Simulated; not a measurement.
## Reading a calculation: CaSnO3 in the perovskite structure

Method: PBE, scalar-relativistic; no spin polarisation; PAW, 420 eV, 8×8×8 k-mesh, Gaussian smearing of 0.05 eV; PAW files: the program's generated set soft_2.

The compound is reported in the structure type of the start. The ideal cubic cell shuts out tilts of the octahedra, which such structures often take.

The relaxed structure (symmetry read at 0.01 Å). Symmetry: Pm-3m, No. 221, cubic system. The conventional cell has a = 4.062 Å, b = 4.062 Å, c = 4.062 Å, α = 90.00°, β = 90.00°, γ = 90.00°. Around Ca (site symmetry m-3m) lie 12 O at 2.87 Å. Sn (site symmetry m-3m) has 6 O at 2.03 Å as nearest neighbours. O (site symmetry 4/mmm) has 2 Sn at 2.03 Å as nearest neighbours. (Shells end 15 % past the nearest neighbour.)

Results at this level of theory:

* Volume: 13.41 Å³/atom
* Band gap: 1.40 eV
* Smallest direct gap: 2.38 eV
* Bader charges: Ca 1.62; Sn 2.52; O -1.38 e
* Formation energy from the elements (0 K, uncorrected): -2.05 eV/atom (from white tin)
* Bulk modulus (Birch–Murnaghan): 149 GPa
* Pressure derivative B0′: 4.8
* Shear modulus (Hill): 83 GPa
* Young's modulus: 210 GPa
* Poisson's ratio: 0.26
* Elastically stable: yes

It is indirect: 1.40 eV, against 2.38 eV for the smallest direct gap. Within 0.6 eV of the edges the projected states are 99 % O 2p at the top of the valence band and 56 % Sn 5s at the bottom of the conduction band. Crossing the gap moves an electron from the anion's filled p shell to the metal's empty orbitals, as in polar semiconductors.

Problem. What fixes the bond lengths?

Solution. Shannon's ionic radii give a check on the bond lengths: Ca²⁺ with 12 neighbours 1.34 Å + O²⁻ 1.40 Å = 2.74 Å against a computed mean of 2.87 Å; Sn⁴⁺ with 6 neighbours 0.69 Å + O²⁻ 1.40 Å = 2.09 Å against a computed mean of 2.03 Å. The largest miss is 5 %; bonds longer than the sum point to crowding of the anions, a structure that doesn't suit these ions, or a functional that overestimates volumes.

Problem. How ionic is it?

Solution. Bader charges against formal ones: Ca +1.62 (+2), Sn +2.52 (+4), O −1.38 (−2). The cations give up 69 % of the formal charge; Bader charges stay under formal ones because the anions' density reaches into the cations' basins.

Problem. How stiff is it, in energy terms?

Solution. B0·V0 = 149.0 GPa × 13.41 Å³ = 12.47 eV/atom sets the scale: near the minimum ΔE ≈ ½ B0 V0 x², with x = V/V0 − 1, and a pressure of 1.5 GPa squeezes the volume by about 1 %. At the ends of the curve: x = −5.5 % predicts 18.8 meV/atom and the run gives 21.0; x = +10.0 % predicts 62.4 meV/atom and the run gives 51.9. The lopsidedness is anharmonic: atoms resist being pushed together more than being pulled apart.

Problem. Which Debye temperature follows from the elastic moduli?

Solution. K = 149 GPa and G = 83 GPa (Hill). With a density of 5.122 g/cm³ (mean mass 41.4 u, 13.41 Å³/atom), K = 148.6 and G = 83.1 GPa from the unrounded constants, v_l = √((K + 4G/3)/ρ) = 7120 m/s and v_t = √(G/ρ) = 4030 m/s. The mean [(1/v_l³ + 2/v_t³)/3]^(−1/3) is 4480 m/s, and θ_D = (ħ/k_B)(6π²/V)^(1/3) v_m ≈ 560 K, with V the volume an atom.

Semilocal functionals underestimate band gaps, commonly by a third or more.

Wall-clock times with 5 atoms in the input, where recorded: PBE single point (8 runs), 0.96 to 13 s each; PBE elastic-constant run, 13 s. They ran on 4 threads of Arm Neoverse V1. Launch command: `dft run input.yaml --threads 4 --pin off --max-ram 7168MiB --backend cpu --events-out ev --progress --plain --runs-dir out`. The times give a sense of scale, and aren't a controlled comparison. The hosts were shared, so the times are rough. The program was a development build.
